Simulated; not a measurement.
A plane-wave DFT run (scalar-relativistic PAW potentials unless the input names others): input and command.

```yaml
crystal:
  lattice:
    - [4.8487584051, 0.0, 0.0]
    - [-2.4243792026, 4.1991479557, 0.0]
    - [0.0, 0.0, 8.6013633671]
  atoms:
    - { symbol: Ba, position: [0.0, 0.0, 0.0] }
    - { symbol: Te, position: [0.6666666667, 0.3333333333, 0.25] }
    - { symbol: Ba, position: [0.3333333333, 0.6666666667, 0.5] }
    - { symbol: Te, position: [0.6666666667, 0.3333333333, 0.75] }
basis:
  ecutwfc: "50 eV"
kpoints:
  mp_grid: { grid: [6, 6, 6] }
hamiltonian:
  xc: pbe
scf:
  occupations: { method: gaussian, width: 0.02 }
  max_iter: 75
output:
  forces: true
  eigenvalues: true
  stress: true
```

```bash
dft run input.yaml --threads 1 --pin off --max-ram 2560MiB --backend cpu --events-out ev --progress --plain --runs-dir out
```

Abridged log:
```
Basis set: ecut = 50 eV, 135 PW (Γ), exchange–correlation on 24×24×40 points (8 copies of the dense FFT grid, shifted against one another)
Bands: 32, of which v1, the nominal top of the filled ones, is band 26 counted from 1 (25 counted from 0)
Symmetry: 24 space group operations
k-points: 28 of 216
SCF iter   1: F=—  HF=-25007.915108 eV  |F-HF|=—  |Δ(HF+E_count)|=         —  Δρ=8.71e-1  dr2=1.51e3  ethr=1.77e-3  ⟨swp⟩=9.0  Hψ=5161  notcnv=0
SCF iter   2: F=—  HF=-24216.450622 eV  |F-HF|=—  |Δ(HF+E_count)|=    7.91e2  Δρ=5.80e-2  dr2=6.08e0  ethr=1.77e-3  ⟨swp⟩=8.3  Hψ=5136  notcnv=0  defer=41
SCF iter   3: F=—  HF=-24211.079046 eV  |F-HF|=—  |Δ(HF+E_count)|=    5.37e0  Δρ=1.45e-2  dr2=6.41e-1  ethr=1.77e-3  ⟨swp⟩=5.4  Hψ=2485  notcnv=0  defer=49
SCF iter   4: F=—  HF=-24210.847019 eV  |F-HF|=—  |Δ(HF+E_count)|=   2.32e-1  Δρ=5.73e-3  dr2=1.12e-1  ethr=1.23e-3  ⟨swp⟩=2.0  Hψ=1286  notcnv=0  defer=26
automatic band count: iteration 4 solves 31 bands in place of 32: the levels show a gap, and the empty bands left out lie too high to hold charge; the band table lists the bands solved (type scf.n_extra_bands for more)
SCF iter   5: F=—  HF=-24210.788379 eV  |F-HF|=—  |Δ(HF+E_count)|=   5.86e-2  Δρ=1.04e-3  dr2=5.91e-3  ethr=2.16e-4  ⟨swp⟩=4.1  Hψ=1616  notcnv=0  defer=26
SCF iter   6: F=—  HF=-24210.785145 eV  |F-HF|=—  |Δ(HF+E_count)|=   3.23e-3  Δρ=2.19e-4  dr2=1.42e-4  ethr=1.14e-5  ⟨swp⟩=3.2  Hψ=1610  notcnv=0  defer=25
SCF iter   7: F=—  HF=-24210.785161 eV  |F-HF|=—  |Δ(HF+E_count)|=   1.62e-5  Δρ=3.26e-5  dr2=2.01e-6  ethr=2.74e-7  ⟨swp⟩=6.4  Hψ=2463  notcnv=0  defer=44
automatic band count: iteration 7 solves 32 bands in place of 31: the levels no longer show a gap clear of their residuals, so the SCF keeps every band
SCF iter   8: F=—  HF=-24211.034038 eV  |F-HF|=—  |Δ(HF+E_count)|=   2.49e-1  Δρ=1.45e-4  dr2=4.46e-5  ethr=1.92e-10  ⟨swp⟩=9.6  Hψ=4679  notcnv=0
SCF iter   9: F=—  HF=-24211.034036 eV  |F-HF|=—  |Δ(HF+E_count)|=   2.26e-6  Δρ=1.29e-4  dr2=3.62e-5  ethr=3.87e-9  ⟨swp⟩=1.1  Hψ=851  notcnv=0
SCF iter  10: F=—  HF=-24211.034028 eV  |F-HF|=—  |Δ(HF+E_count)|=   8.15e-6  Δρ=6.63e-5  dr2=9.82e-6  ethr=3.87e-9  ⟨swp⟩=2.0  Hψ=1522  notcnv=0
SCF iter  11: F=-24211.034024 eV  HF=-24211.034024 eV  |F-HF|=3.74e-8  |Δ(HF+E_count)|=   3.09e-6  Δρ=5.56e-6  dr2=8.40e-8  ethr=1.92e-10  ⟨swp⟩=3.6  Hψ=3615  notcnv=0
Error: refused after 11 iterations: one_centre_occupation = 2.46e0 (threshold 2.00e0); read on the Te atom at site 3 (counted from 0), in its partial waves of l = 0. The loop had accepted its state. The figure is how many electrons the atom's PAW partial-wave expansion lays in one spin orbital inside its sphere. Of a state that the partial waves describe, at an atom whose sphere does not reach far into another's, it is at most what a level can hold: about one, and more with the corrected tetrahedra; the threshold leaves room over one. Most likely the run has filled a ghost state, a level that  ...
```

Q: What should be changed?

A: The fault is a cutoff far too low (basis.ecutwfc: 420 → "50 eV", the first being the value of the sound run). Setting it back cures it. The log, from which this was withheld above, says: «Warning: basis.ecutwfc = 50 eV is below the records' recommended 420 eV, and the density's cutoff is lower with it unless basis.ecutrho_ratio is high enough to keep the records' density cutoff: compare with a run at a higher cutoff» The SCF loop closed, but the program refused the state that it reached. A reference run on usual settings, whose relaxation ended at this geometry, converged, and the end of its own relaxation has pressure 0.01 GPa, largest force 0.000 eV/Å, gap on the mesh 1.37 eV.

Time: 1.2 s on 1 thread of Intel(R) Xeon(R) Platinum 8488C (Sapphire Rapids) (shared host), peak memory 0.39 GiB.